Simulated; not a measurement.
Reading a calculation: LaF3

**The experiment.** The Crystallography Open Database holds a cell as deposited of hexagonal LaF3 (space group P6_3/mmc), temperature not stated (1952): a, c = 4.148, 7.354 Å, 13.70 Å³/atom.

Computed with an electronic-structure code (plane waves, PAW, 500 eV cutoff): r²SCAN, scalar-relativistic, no spin polarisation, 6×6×4 k-mesh, Gaussian smearing of 0.05 eV; PAW files: the program's generated set soft_2.

The start was a prototype's sites filled with these elements; the Crystallography Open Database holds the compound in this structure.

The relaxed structure (symmetry read at 0.01 Å). The structure is hexagonal, space group P6_3/mmc (No. 194). Conventional cell: a = 4.159 Å, b = 4.159 Å, c = 7.341 Å, α = 90.00°, β = 90.00°, γ = 120.00°. La (site symmetry -6m2) is surrounded by 11 F at 2.40 to 2.71 Å. F (site symmetry -6m2) is surrounded by 3 La at 2.40 Å and 6 F at 2.71 Å. F (site symmetry 3m) has 4 La at 2.42 to 2.71 Å and 7 F at 2.50 to 2.71 Å as nearest neighbours. (Shells end 15 % past the nearest neighbour.)

Problem. Should it be a metal or an insulator?

Solution. Formal charges La³⁺, F⁻ balance and leave closed shells on every ion, so a band insulator is expected, and the gap is 6.76 eV.

Problem. What kind of gap is it?

Solution. It is indirect: 6.76 eV, against 6.84 eV for the smallest direct gap. Within 0.6 eV of the edges the projected states are 97 % F 2p at the top of the valence band and 98 % La 4f at the bottom of the conduction band. The gap runs from the anion's p states to empty La levels; semilocal functionals put empty 4f levels too low, so in the real crystal the edge is more likely La 5d.

Problem. How ionic is it?

Solution. Bader charges against formal ones: La +2.41 (+3), F −0.80 (−1). The cations give up 80 % of the formal charge; Bader charges stay under formal ones because the anions' density reaches into the cations' basins, though a share this high marks a strongly ionic bond.

Problem. How stiff is it, in energy terms?

Solution. B0·V0 = 121.6 GPa × 13.75 Å³ = 10.44 eV/atom sets the scale: near the minimum ΔE ≈ ½ B0 V0 x², with x = V/V0 − 1, and a pressure of 1.2 GPa squeezes the volume by about 1 %. At the ends of the curve: x = −4.0 % predicts 8.3 meV/atom and the run gives 9.0; x = +7.0 % predicts 25.6 meV/atom and the run gives 22.5. Compression costs more and expansion less than the parabola says, since the crystal stiffens as it shrinks; B0′ measures that.

Problem. Which Debye temperature follows from the elastic moduli?

Solution. K = 122 GPa and G = 35 GPa (Hill). With a density of 5.916 g/cm³ (mean mass 49.0 u, 13.75 Å³/atom), K = 121.7 and G = 35.0 GPa from the unrounded constants, v_l = √((K + 4G/3)/ρ) = 5330 m/s and v_t = √(G/ρ) = 2430 m/s. The mean [(1/v_l³ + 2/v_t³)/3]^(−1/3) is 2740 m/s, and θ_D = (ħ/k_B)(6π²/V)^(1/3) v_m ≈ 340 K, with V the volume an atom.

All results together:

```
Volume                                                : 13.75 Å³/atom
Band gap                                              : 6.76 eV
Smallest direct gap                                   : 6.84 eV
Bader charges                                         : La 2.41; F -0.79, -0.81 e
f electrons (orthogonalised atomic orbitals)          : La 0.22
Formation energy from the elements (0 K, uncorrected) : -4.49 eV/atom
Bulk modulus (Birch–Murnaghan)                        : 122 GPa
Pressure derivative B0′                               : 4.7
Shear modulus (Hill)                                  : 35 GPa
Young's modulus                                       : 96 GPa
Poisson's ratio                                       : 0.37
Elastically stable                                    : yes
```

**Comparison.** The computed cell (4.159, 7.341 Å, 13.75 Å³/atom) differs from the database's by +0.4 % in volume, about +0.1 % in length. Agreement this close is partly luck: the calculation is for a static lattice, the crystal has zero-point motion and thermal expansion, roughly 0.7 to 1.9 % in volume at 300 K (room temperature assumed) by Grüneisen's rule, γ·3k_BT/(B0·V0) with γ of 1 to 2.5.

Kohn–Sham gaps of semilocal functionals lie under measured ones, often by a third or more. Scalar-relativistic only: spin–orbit splittings of the heavy atoms' levels are missing.

Wall time of the runs with 8 atoms in the input, where recorded: r2SCAN fixed-volume relaxation (5 runs), 13 to 17 s each; r2SCAN single point, 28 s; r2SCAN elastic-constant run, 2.5 min. They ran on 4 threads of Intel Xeon Platinum 8375C (Ice Lake). Launch command: `dft run input.yaml --threads 4 --pin off --max-ram 8192MiB --backend cpu --events-out ev --progress --plain --runs-dir out`. This isn't a like-for-like benchmark. The hosts were shared, so the times are rough. The program was a development build.
